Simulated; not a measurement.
# ThSiO4 (zircon): other levels of theory at one geometry

Aim: keep the cell of ThSiO4 (zircon) fixed and change the level of theory, to see how the gap and the pressure move.

Method: DFT at several levels, plane waves, PAW.

## (1) The structure to begin with

Symmetry: I4_1/amd, No. 141, tetragonal system. Conventional cell: a = 7.197 Å, b = 7.197 Å, c = 6.352 Å, α = 90.00°, β = 90.00°, γ = 90.00°. Si (site symmetry -4m2) has 4 O at 1.65 Å as nearest neighbours. Th (site symmetry -4m2) is surrounded by 8 O at 2.39 to 2.47 Å. O (site symmetry m) is surrounded by 1 Si at 1.65 Å and 2 Th at 2.39 to 2.47 Å.

Structure file:

```
Si Th O
1.0
    -3.59835    3.59835    3.17581
     3.59835   -3.59835    3.17581
     3.59835    3.59835   -3.17581
Si Th O
2 2 8
Direct
  0.50000 0.50000 0.00000
  0.25000 0.75000 0.50000
  0.75000 0.25000 0.50000
  0.00000 0.00000 0.00000
  0.15706 0.33341 0.82366
  0.59294 0.91659 0.67634
  0.24025 0.91659 0.32366
  0.50975 0.33341 0.17634
  0.66659 0.84294 0.17634
  0.08341 0.75975 0.67634
  0.08341 0.40706 0.32366
  0.66659 0.49025 0.82366
```

An earlier run at PBE left this cell at 13.707 Å³/atom and 0.02 GPa (4×4×4 mesh), mesh gap 4.92 eV.

Levels to run: PBE+SOC; r²SCAN; PBEsol; LDA. Hardware: 8 threads of an x86-64 CPU, shared host.

## (2) PBE+SOC

The input, input.yaml:

```yaml
crystal:
  lattice:
    - [-3.5983517593, 3.5983517593, 3.1758142811]
    - [3.5983517593, -3.5983517593, 3.1758142811]
    - [3.5983517593, 3.5983517593, -3.1758142811]
  atoms:
    - { symbol: Si, position: [0.5, 0.5, 0.0] }
    - { symbol: Si, position: [0.25, 0.75, 0.5] }
    - { symbol: Th, position: [0.75, 0.25, 0.5] }
    - { symbol: Th, position: [0.0, 0.0, 0.0] }
    - { symbol: O, position: [0.1570648904, 0.333406547, 0.8236583434] }
    - { symbol: O, position: [0.5929351096, 0.916593453, 0.6763416566] }
    - { symbol: O, position: [0.2402517964, 0.916593453, 0.3236583434] }
    - { symbol: O, position: [0.5097482036, 0.333406547, 0.1763416566] }
    - { symbol: O, position: [0.666593453, 0.8429351096, 0.1763416566] }
    - { symbol: O, position: [0.083406547, 0.7597482036, 0.6763416566] }
    - { symbol: O, position: [0.083406547, 0.4070648904, 0.3236583434] }
    - { symbol: O, position: [0.666593453, 0.4902517964, 0.8236583434] }
basis:
  ecutwfc: 420
  ecutrho_ratio: 4
kpoints:
  mp_grid: { grid: [4, 4, 4] }
hamiltonian:
  xc: pbe
scf:
  occupations: { method: gaussian, width: 0.05 }
output:
  forces: true
  stress: true
  eigenvalues: true
  populations: true
  hubbard: { sites: [{ species: Th, l: f }] }
  dos: { projected: true, de: 0.02 }
magnetization:
  noncollinear: true
  spin_orbit: true
```

The program printed:

```text
Warning: RAYON_NUM_THREADS=8 ignored (pool sized by the plan → 8); use --threads N
Th: projections on atomic orbitals take those of the free atom [Xe 4f14 5d10] 5f0 6s2 6p6 6d2 7s2, of charge +0.00 (hamiltonian.pseudopotentials.projection_atoms); the dataset's partial waves leave at most 4.1e-5 of an orbital's norm unspanned inside its sphere
Engine: dft, x86_64-unknown-linux-gnu
Pseudopotentials: kind: paw_fr
Pseudopotential: Si, paw_fr, valence charge 4, recommended cutoff 420 eV (normal), Si.paw#standard-fr
Pseudopotential: Th, paw_fr, valence charge 12, recommended cutoff 420 eV (normal), Th.paw#standard-fr
Pseudopotential: O, paw_fr, valence charge 6, recommended cutoff 420 eV (normal), O.paw#standard-fr
Functional definition: PBE
  parameter kappa = 0.804
  parameter beta = 0.06672455060314922
  exchange = pbe_x(kappa = kappa, mu = beta*pi^2/3)
  correlation = pbe_c(beta = beta)
non-collinear run that drives no moment, with spin-orbit: no starting moment large enough to seed its density (crystal.atoms[].spin), no starting occupations that ask for one, no magnetisation constraint and no magnetic field, so the semilocal B_xc is pinned to zero
Crystal: 12 atoms, lattice volume = 164.483 Å³
Basis set: ecut = 420 eV, 3155 PW (Γ), exchange–correlation on 90×90×90 points (8 copies of the dense FFT grid, shifted against one another)
Bands: 104, of which v1, the nominal top of the filled ones, is band 80 counted from 1 (79 counted from 0)
Symmetry: 16 space group operations + 16 with time reversal
Magnetic group: BNS 141.552 (UNI 1212), of the structure as read, at distance tolerance 5.5e-5 Å
k-points: 13 of 64
Projection manifold: j_resolved (fully-relativistic pseudo-atomic orbitals)
Non-local potential: Si, projectors of the file, l = 0: 2, l = 1: 4, l = 2: 4
Non-local potential: Th, projectors of the file, l = 0: 3, l = 1: 4, l = 2: 4, l = 3: 6
Non-local potential: O, projectors of the file, l = 0: 2, l = 1: 4, l = 2: 2
PAW form: soft (Blöchl's): semilocal exchange-correlation on the pseudo side does not see the compensation charge
PAW one-centre angular grid: Si, 110 points (default); XC on 64 Gauss nodes
PAW one-centre angular grid: Th, 590 points (default); XC on 64 Gauss nodes
PAW one-centre angular grid: O, 110 points (default); XC on 64 Gauss nodes
Initial density: superposition of atomic densities (chi_scale 0.1, normalization cell, long waves kept (reshape's long-wave potential 0.01 eV rms))
Initial wavefunctions: pseudopotential atomic-orbital guess
Functional: x = pbe(κ = 0.804, μ = 0.2195149727645171), c = pbe(β = 0.06672455060314922)
SCF iter   1: F=—  HF=-32448.516387 eV  |F-HF|=—  |Δ(HF+E_count)|=         —  Δρ=7.04e-2  dr2=1.17e1  dr2_m=0.00e0 (ungated)  ethr=3.10e-3  |M|=0.00e0 ∫|m|=0.00e0 μB  |m|>n=0.0e0 m-floor=0.0e0 τ_xc=0.0e0  β_m=0.30  ⟨swp⟩=4.0  Hψ=3340  notcnv=0
preconditioner: auto → Resta (q_TF=auto, 2.419 Å⁻¹)  ε∞=5.3  [insulator: Δε(μ)=3.970 eV  Ē_g=12.230 eV  σ=0.050 eV  W_gap=1.00  n_scr=42 (ndim 8)  ℏωp=25.2 eV  f_vac=0.000  D(μ)=0.00/eV (n_scr^D=0)  ε∞_Penn≈5.3]
spin=Noncollinear: Resta preconditioning applied to the charge; magnetization (m_x, m_y, m_z) channels mix plain (no charge-response kernel on spin).
SCF iter   2: F=—  HF=-32446.572160 eV  |F-HF|=—  |Δ(HF+E_count)|=    1.94e0  Δρ=4.52e-2  dr2=5.25e0  dr2_m=0.00e0 (ungated)  ethr=3.10e-3  |M|=0.00e0 ∫|m|=0.00e0 μB  |m|>n=0.0e0 m-floor=0.0e0 τ_xc=0.0e0  β_m=0.53  ⟨swp⟩=2.0  Hψ=1159  notcnv=0  defer=200
SCF iter   3: F=—  HF=-32445.381533 eV  |F-HF|=—  |Δ(HF+E_count)|=    1.19e0  Δρ=1.50e-2  dr2=4.78e-1  dr2_m=0.00e0 (ungated)  ethr=3.10e-3  |M|=0.00e0 ∫|m|=0.00e0 μB  |m|>n=0.0e0 m-floor=0.0e0 τ_xc=0.0e0  β_m=0.58  ⟨swp⟩=5.1  Hψ=1255  notcnv=0  defer=200
SCF iter   4: F=—  HF=-32445.346577 eV  |F-HF|=—  |Δ(HF+E_count)|=   3.50e-2  Δρ=5.33e-3  dr2=5.46e-2  dr2_m=0.00e0 (ungated)  ethr=5.97e-4  |M|=0.00e0 ∫|m|=0.00e0 μB  |m|>n=0.0e0 m-floor=0.0e0 τ_xc=0.0e0  β_m=0.79  ⟨swp⟩=2.9  Hψ=1092  notcnv=0  defer=204
SCF iter   5: F=—  HF=-32445.365103 eV  |F-HF|=—  |Δ(HF+E_count)|=   1.85e-2  Δρ=1.17e-3  dr2=3.22e-3  dr2_m=0.00e0 (ungated)  ethr=6.83e-5  |M|=0.00e0 ∫|m|=0.00e0 μB  |m|>n=0.0e0 m-floor=0.0e0 τ_xc=0.0e0  β_m=0.89  ⟨swp⟩=2.0  Hψ=1017  notcnv=0  defer=204
SCF iter   6: F=—  HF=-32445.368040 eV  |F-HF|=—  |Δ(HF+E_count)|=   2.94e-3  Δρ=3.85e-4  dr2=2.37e-4  dr2_m=0.00e0 (ungated)  ethr=4.02e-6  |M|=0.00e0 ∫|m|=0.00e0 μB  |m|>n=0.0e0 m-floor=0.0e0 τ_xc=0.0e0  β_m=0.95  ⟨swp⟩=2.0  Hψ=1056  notcnv=0  defer=204
SCF iter   7: F=—  HF=-32445.368249 eV  |F-HF|=—  |Δ(HF+E_count)|=   2.09e-4  Δρ=5.38e-5  dr2=5.59e-6  dr2_m=0.00e0 (ungated)  ethr=2.96e-7  |M|=0.00e0 ∫|m|=0.00e0 μB  |m|>n=0.0e0 m-floor=0.0e0 τ_xc=0.0e0  β_m=0.97  ⟨swp⟩=2.0  Hψ=989  notcnv=0  defer=204
SCF iter   8: F=—  HF=-32445.368420 eV  |F-HF|=—  |Δ(HF+E_count)|=   1.70e-4  Δρ=1.46e-5  dr2=3.93e-7  dr2_m=0.00e0 (ungated)  ethr=6.99e-9  |M|=0.00e0 ∫|m|=0.00e0 μB  |m|>n=0.0e0 m-floor=0.0e0 τ_xc=0.0e0  β_m=0.99  ⟨swp⟩=2.1  Hψ=1096  notcnv=0  defer=204
SCF iter   9: F=-32445.368420 eV  HF=-32445.368420 eV  |F-HF|=2.51e-8  |Δ(HF+E_count)|=   5.12e-7  Δρ=2.84e-6  dr2=1.39e-8  dr2_m=0.00e0 (ungated)  ethr=1.25e-10  |M|=0.00e0 ∫|m|=0.00e0 μB  |m|>n=0.0e0 m-floor=0.0e0 τ_xc=0.0e0  ⟨swp⟩=14.5  Hψ=3932  notcnv=0
SCF 1 converged in 9 iterations: F = -32445.368420 eV  dr2 = 1.39e-8
SCF converged after 9 iterations
Magnetization: |M| = 0.0000 μB,  M = (+0.0000, +0.0000, +0.0000) μB
Absolute magnetization: 0.0000 μB (∫|m|)
  site 0: m = (+0.0000, +0.0000, +0.0000) μB, |m| = 0.0000 μB  (R = 0.68 Å)
  site 1: m = (+0.0000, +0.0000, +0.0000) μB, |m| = 0.0000 μB  (R = 0.68 Å)
  site 2: m = (+0.0000, +0.0000, +0.0000) μB, |m| = 0.0000 μB  (R = 0.99 Å)
  site 3: m = (+0.0000, +0.0000, +0.0000) μB, |m| = 0.0000 μB  (R = 0.99 Å)
  site 4: m = (+0.0000, +0.0000, +0.0000) μB, |m| = 0.0000 μB  (R = 0.68 Å)
  site 5: m = (+0.0000, +0.0000, +0.0000) μB, |m| = 0.0000 μB  (R = 0.68 Å)
  site 6: m = (+0.0000, +0.0000, +0.0000) μB, |m| = 0.0000 μB  (R = 0.68 Å)
  site 7: m = (+0.0000, +0.0000, +0.0000) μB, |m| = 0.0000 μB  (R = 0.68 Å)
  site 8: m = (+0.0000, +0.0000, +0.0000) μB, |m| = 0.0000 μB  (R = 0.68 Å)
  site 9: m = (+0.0000, +0.0000, +0.0000) μB, |m| = 0.0000 μB  (R = 0.68 Å)
  site 10: m = (+0.0000, +0.0000, +0.0000) μB, |m| = 0.0000 μB  (R = 0.68 Å)
  site 11: m = (+0.0000, +0.0000, +0.0000) μB, |m| = 0.0000 μB  (R = 0.68 Å)
Free energy (F): -32445.368420 eV
Harris-Foulkes:  -32445.368420 eV  (|F-HF|=2.51e-8)
Internal energy: -32445.368420 eV  (E = F + TS)
E sigma→0 (E₀):  -32445.368420 eV
Fermi energy:    9.906153 eV
--- Per-component energies (eV) ---
  E_band       = -120.230794
  E_kinetic    = 1964.486320
  E_local      = -3940.931118  (includes V_loc(G=0)·N_el)
  E_nonlocal   = 739.455463
  E_hartree    = 1357.664691
  E_xc         = -1489.345733
  E_vxc        = -1212.877145  (∫ρ·V_xc dr)
  E_paw        = -26526.071662  (= ΣΔE_a)
  E_vpaw       = -385.710974  (= ΣTr[D̂ρ^β])
  E_aug_tail   = 0.019770  (compensation charges beyond the density's cutoff)
  E_ewald      = -4550.646151
  E_smearing   = -0.000000  (= −TS)
  E_closure    = -0.000000  (closes the sum)
  Σ components = -32445.368420   (vs F -32445.368420, Δ=0.00e0)
--- Forces (eV/Å), atoms counted from 1 ---
  atom   1  Si     0.00000000    -0.00000000     0.00000000
  atom   2  Si     0.00000000    -0.00000000     0.00000000
  atom   3  Th     0.00000000     0.00000000     0.00000000
  atom   4  Th     0.00000000     0.00000000     0.00000000
  atom   5  O      0.00000000    -0.00864253    -0.00915987
  atom   6  O      0.00000000     0.00864253     0.00915987
  atom   7  O     -0.00000000    -0.00864253     0.00915987
  atom   8  O      0.00000000     0.00864253    -0.00915987
  atom   9  O      0.00864253     0.00000000     0.00915987
  atom  10  O      0.00864253     0.00000000    -0.00915987
  atom  11  O     -0.00864253     0.00000000    -0.00915987
  atom  12  O     -0.00864253     0.00000000     0.00915987
  max |Σ_I F_I| component: 6.94e-18 eV/Å
--- Stress (GPa, compression-positive) ---
       -0.087285       0.000000       0.000000
        0.000000      -0.087285       0.000000
        0.000000       0.000000      -0.114260
  P = ⅓ Tr σ = -0.0963 GPa (-0.963 kbar)
--- Band table (eV; the first three rows and the last of 13) ---
  k-point 0: bands = ["-29.0077", "-29.0077", "-28.9341", "-28.9341", "-13.3392", "-13.3392", "-13.0378", "-13.0378", "-10.7239", "-10.7239", "-10.4133", "-10.4133", "-10.0292", "-10.0292", "-9.8921", "-9.8921", "-9.8899", "-9.8899", "-9.2697", "-9.2697", "-8.9839", "-8.9839", "-8.7045", "-8.7045", "-5.1053", "-5.1053", "-4.9621", "-4.9621", "-4.4693", "-4.4693", "-4.2952", "-4.2952", "0.9489", "0.9489", "1.7847", "1.7847", "2.6145", "2.6145", "3.2349", "3.2349", "3.2538", "3.2538", "3.4484", "3.4484", "4.2076", "4.2076", "4.3123", "4.3123", "4.3228", "4.3228", "4.4038", "4.4038", "4.7550", "4.7550", "5.2637", "5.2637", "5.8306", "5.8306", "6.0350", "6.0350", "6.0816", "6.0816", "6.2266", "6.2266", "6.6107", "6.6107", "6.6591", "6.6591", "6.6751", "6.6751", "6.6788", "6.6788", "6.8140", "6.8140", "7.1270", "7.1270", "7.3456", "7.3456", "7.3617", "7.3617", "12.3788", "12.3788", "12.5679", "12.5679", "12.6345", "12.6345", "12.9877", "12.9877", "13.0735", "13.0735", "13.0752", "13.0752", "13.1222", "13.1222", "13.2487", "13.2487", "13.3970", "13.3970", "13.4755", "13.4755", "13.5209", "13.5209", "13.6565", "13.6565"]
  k-point 1: bands = ["-28.9970", "-28.9970", "-28.9449", "-28.9449", "-13.3086", "-13.3086", "-13.0984", "-13.0984", "-10.7467", "-10.7467", "-10.5774", "-10.5774", "-9.9595", "-9.9595", "-9.8376", "-9.8376", "-9.5611", "-9.5611", "-9.1834", "-9.1834", "-9.1333", "-9.1333", "-8.7726", "-8.7726", "-5.3031", "-5.3031", "-4.8300", "-4.8300", "-4.7268", "-4.7268", "-4.3473", "-4.3473", "1.4285", "1.4285", "2.0792", "2.0792", "2.9472", "2.9472", "3.0361", "3.0361", "3.2205", "3.2205", "3.9478", "3.9478", "4.0348", "4.0348", "4.1478", "4.1478", "4.4540", "4.4540", "4.6345", "4.6345", "4.7489", "4.7489", "5.1893", "5.1893", "5.4163", "5.4163", "5.8496", "5.8496", "6.0045", "6.0045", "6.3647", "6.3647", "6.4714", "6.4714", "6.5008", "6.5008", "6.6027", "6.6027", "6.6133", "6.6133", "6.7537", "6.7537", "6.9345", "6.9345", "7.0169", "7.0169", "7.2082", "7.2082", "12.5204", "12.5204", "12.6224", "12.6224", "12.6740", "12.6740", "12.9542", "12.9542", "12.9664", "12.9664", "13.0366", "13.0366", "13.1593", "13.1593", "13.3048", "13.3048", "13.4126", "13.4126", "13.4945", "13.4945", "13.5608", "13.5608", "13.6201", "13.6201"]
  k-point 2: bands = ["-28.9710", "-28.9710", "-28.9710", "-28.9710", "-13.2180", "-13.2180", "-13.2180", "-13.2180", "-10.7286", "-10.7286", "-10.7286", "-10.7286", "-9.7956", "-9.7956", "-9.7956", "-9.7956", "-9.2733", "-9.2733", "-9.2733", "-9.2733", "-9.0201", "-9.0201", "-9.0201", "-9.0201", "-5.2421", "-5.2421", "-5.2421", "-5.2421", "-4.5430", "-4.5430", "-4.5430", "-4.5430", "2.2333", "2.2333", "2.2333", "2.2333", "3.2819", "3.2819", "3.2819", "3.2819", "3.3534", "3.3534", "3.3534", "3.3534", "4.0022", "4.0022", "4.0022", "4.0022", "4.5836", "4.5836", "4.5836", "4.5836", "5.1700", "5.1700", "5.1700", "5.1700", "5.5295", "5.5295", "5.5295", "5.5295", "5.9171", "5.9171", "5.9171", "5.9171", "6.4006", "6.4006", "6.4006", "6.4006", "6.5121", "6.5121", "6.5121", "6.5121", "6.7106", "6.7106", "6.7106", "6.7106", "6.9187", "6.9187", "6.9187", "6.9187", "12.7116", "12.7116", "12.7116", "12.7116", "12.7733", "12.7733", "12.7733", "12.7733", "12.9314", "12.9314", "12.9314", "12.9314", "13.2473", "13.2473", "13.2473", "13.2473", "13.3778", "13.3778", "13.3778", "13.3778", "13.5838", "13.5838", "13.5838", "13.5838"]
  k-point 12: bands = ["-28.9709", "-28.9709", "-28.9709", "-28.9709", "-13.2064", "-13.2064", "-13.2064", "-13.2064", "-10.6094", "-10.6094", "-10.6094", "-10.6094", "-10.0614", "-10.0614", "-10.0614", "-10.0614", "-9.4129", "-9.4129", "-9.4129", "-9.4129", "-8.8578", "-8.8578", "-8.8578", "-8.8578", "-4.8354", "-4.8354", "-4.8354", "-4.8354", "-4.5467", "-4.5467", "-4.5467", "-4.5467", "1.1940", "1.1940", "1.1940", "1.1940", "3.1005", "3.1005", "3.1005", "3.1005", "3.4706", "3.4706", "3.4706", "3.4706", "4.1813", "4.1813", "4.1813", "4.1813", "4.5142", "4.5142", "4.5142", "4.5142", "5.6162", "5.6162", "5.6162", "5.6162", "6.0636", "6.0636", "6.0636", "6.0636", "6.1249", "6.1249", "6.1249", "6.1249", "6.2395", "6.2395", "6.2395", "6.2395", "6.2735", "6.2735", "6.2735", "6.2735", "6.4797", "6.4797", "6.4797", "6.4797", "7.2738", "7.2738", "7.2738", "7.2738", "12.4936", "12.4936", "12.4936", "12.4936", "12.7167", "12.7167", "12.7167", "12.7167", "13.0941", "13.0941", "13.0941", "13.0941", "13.2135", "13.2135", "13.2135", "13.2135", "13.4698", "13.4698", "13.4698", "13.4698", "13.6797", "13.6797", "13.6797", "13.6797"]
--- Löwdin populations: 12 sites ---
  site symbol       q [e]
     0     Si      2.3407
     1     Si      2.3407
     2     Th     10.7037
     3     Th     10.7037
     4      O      6.6666
     5      O      6.6666
     6      O      6.6666
     7      O      6.6666
     8      O      6.6666
     9      O      6.6666
    10      O      6.6666
    11      O      6.6666
  spilling = 0.007232 (of n_electrons = 80.000000)
--- Occupation matrices: 2 shells (Löwdin-built; ε = 2.00e-2, provisional) ---
  Th2 f_5F: site group D2d (-42m)
  Th2 f_5F spinor Tr n = 0.6534  λ = 0.026 0.026 0.037 0.037 0.043 0.043 0.046 0.046 0.052 0.052 0.061 0.061 0.062 0.062  [14× z3 0.14 E1/2(0.57)]
  Th3 f_5F: site group D2d (-42m)
  Th3 f_5F spinor Tr n = 0.6534  λ = 0.026 0.026 0.037 0.037 0.043 0.043 0.046 0.046 0.052 0.052 0.061 0.061 0.062 0.062  [14× z3 0.14 E1/2(0.57)]
  Tr n, λ and their labels are of the run-group-symmetrised matrices; stabiliser: 32 of 32 elements of G0×{1,Θ} (closed), max defect 2.6e-16 at τ = 4.2e-3
```

Wall time 7.3 s (8 threads of an x86-64 CPU, shared host); peak memory 2.5 GiB.

Result: volume 13.707 Å³/atom, pressure -0.10 GPa, gap on the mesh 4.95 eV.

States per cell in windows of 1 eV (zero at the valence-band top), total and by projection:

```
from  to  total   O 2p  Th 6d  Th 5f
  -7  -6   1.08   0.66   0.10   0.01
  -6  -5   2.92   1.79   0.14   0.05
  -5  -4   4.57   3.21   0.46   0.05
  -4  -3   7.41   5.38   0.48   0.17
  -3  -2   8.65   7.04   0.84   0.18
  -2  -1  13.09  11.41   0.59   0.42
  -1   0  10.27   9.38   0.14   0.32
   0   1   0.00   0.00   0.00   0.00
   1   2   0.00   0.00   0.00   0.00
   2   3   0.00   0.00   0.00   0.00
   3   4   0.00   0.00   0.00   0.00
   4   5   0.26   0.00   0.02   0.23
```

How the shells are filled (orbitals counted by the eigenvalues of the occupation matrices):

```
         shell     channel  electrons  over 0.8  0.2 to 0.8  under 0.2
Th 5f (atom 3)  both spins       0.65         0           0         14
```

(Part 1 of 2 ends here.)
